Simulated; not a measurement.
Input

```yaml
crystal:
  lattice:
    - [2.9078763256, 0.0, 0.0]
    - [-1.4539381628, 2.5182947691, 0.0]
    - [0.0, 0.0, 5.3108162741]
  atoms:
    - { symbol: Nb, position: [0.3333333333, 0.6666666667, 0.25] }
    - { symbol: Nb, position: [0.6666666667, 0.3333333333, 0.75] }
hamiltonian:
  xc: pbe
  pseudopotentials:
    kind: paw
    paw:
      Nb: "pseudopotentials/Nb.paw"
basis:
  ecutwfc: 420
  fft_grid_basis: typed
kpoints:
  mp_grid: { grid: [21, 21, 10], shift: [0, 0, 0] }
magnetization:
  spin_polarized: false
scf:
  occupations: { method: fermi_dirac, width: 0.1 }
output:
  stress: true
```

Terminal output

```
Engine: dft, x86_64-unknown-linux-gnu
Pseudopotentials: kind: paw
Pseudopotential: Nb, paw, valence charge 13, recommended cutoff 420 eV (normal) 
Functional definition: PBE
  parameter kappa = 0.804
  parameter beta = 0.06672455060314922
  exchange = pbe_x(kappa = kappa, mu = beta*pi^2/3)
  correlation = pbe_c(beta = beta)
Crystal: 2 atoms, lattice volume = 38.891 Å³
Basis set: ecut = 420 eV, 749 PW (Γ)
Bands: 17, of which v1, the nominal top of the filled ones, is band 13 counted from 1 (12 counted from 0)
Symmetry: 24 space group operations
Space group: P63/mmc (ITA 194), of the structure as read, at distance tolerance 3.4e-5 Å
k-points: 288 of 4410
Non-local potential: Nb, projectors of the file, l = 0: 3, l = 1: 2, l = 2: 2, l = 3: 1
PAW form: soft (Blöchl's): semilocal exchange-correlation on the pseudo side does not see the compensation charge
PAW one-centre angular grid: Nb, 590 points (default); XC on 64 Gauss nodes
Initial density: superposition of atomic densities (neutral atoms: chi_scale 0, normalization atom), corrected by the library's trained network
Initial wavefunctions: pseudopotential atomic-orbital guess
Functional: x = pbe(κ = 0.804, μ = 0.2195149727645171), c = pbe(β = 0.06672455060314922)
SCF iter   1: F=—  HF=-9103.996462 eV  |F-HF|=—  |Δ(HF+E_count)|=         —  Δρ=3.44e-3  dr2=4.40e-3  ethr=1.77e-3  ⟨swp⟩=5.0  Hψ=21705  notcnv=0
SCF iter   2: F=—  HF=-9103.996146 eV  |F-HF|=—  |Δ(HF+E_count)|=   3.16e-4  Δρ=2.17e-3  dr2=1.89e-3  ethr=1.69e-5  ⟨swp⟩=1.5  Hψ=7896  notcnv=0
SCF iter   3: F=—  HF=-9103.995767 eV  |F-HF|=—  |Δ(HF+E_count)|=   3.79e-4  Δρ=3.62e-4  dr2=3.06e-5  ethr=7.26e-6  ⟨swp⟩=2.0  Hψ=6355  notcnv=0
SCF iter   4: F=—  HF=-9103.995765 eV  |F-HF|=—  |Δ(HF+E_count)|=   1.69e-6  Δρ=1.19e-4  dr2=4.88e-6  ethr=1.18e-7  ⟨swp⟩=2.0  Hψ=8450  notcnv=0
SCF iter   5: F=—  HF=-9103.995764 eV  |F-HF|=—  |Δ(HF+E_count)|=   1.34e-6  Δρ=3.60e-5  dr2=3.35e-7  ethr=1.88e-8  ⟨swp⟩=2.5  Hψ=7475  notcnv=0
SCF iter   6: F=-9103.995763 eV  HF=-9103.995763 eV  |F-HF|=4.55e-10  |Δ(HF+E_count)|=   6.37e-8  Δρ=3.37e-6  dr2=3.48e-9  ethr=3.85e-10  ⟨swp⟩=4.0  Hψ=16127  notcnv=0
SCF 1 converged in 6 iterations: F = -9103.995763 eV  dr2 = 3.48e-9
SCF converged after 6 iterations
Free energy (F): -9103.995763 eV
Harris-Foulkes:  -9103.995763 eV  (|F-HF|=4.55e-10)
Internal energy: -9103.898419 eV  (E = F + TS)
E sigma→0 (E₀):  -9103.947091 eV
Entropy (-TS):   -0.097345 eV (-48.672 meV/atom)
Fermi energy:    16.600573 eV
--- Per-component energies (eV) ---
  E_band       = -174.396106
  E_kinetic    = 785.937127
  E_local      = -1488.178075  (includes V_loc(G=0)·N_el)
  E_nonlocal   = 239.624093
  E_hartree    = 463.583674
  E_xc         = -349.661826
  E_vxc        = -423.975044  (∫ρ·V_xc dr)
  E_paw        = -6146.585912  (= ΣΔE_a)
  E_vpaw       = -214.970553  (= ΣTr[D̂ρ^β])
  E_aug_tail   = 0.000013  (compensation charges beyond the density's cutoff)
  E_ewald      = -2608.617514
  E_smearing   = -0.097345  (= −TS)
  E_closure    = 0.000000  (closes the sum)
  Σ components = -9103.995763   (vs F -9103.995763, Δ=0.00e0)
--- Stress (GPa, compression-positive) ---
       -6.165729       0.000000       0.000000
       -0.000000      -6.165729       0.000000
       -0.000000       0.000000      -5.424812
  P = ⅓ Tr σ = -5.9188 GPa (-59.188 kbar)
```

Cost: the PBE equation of state behind this (2 atoms in its input) took 13 s (wall time) on one thread (processor not recorded). The program was a development build.
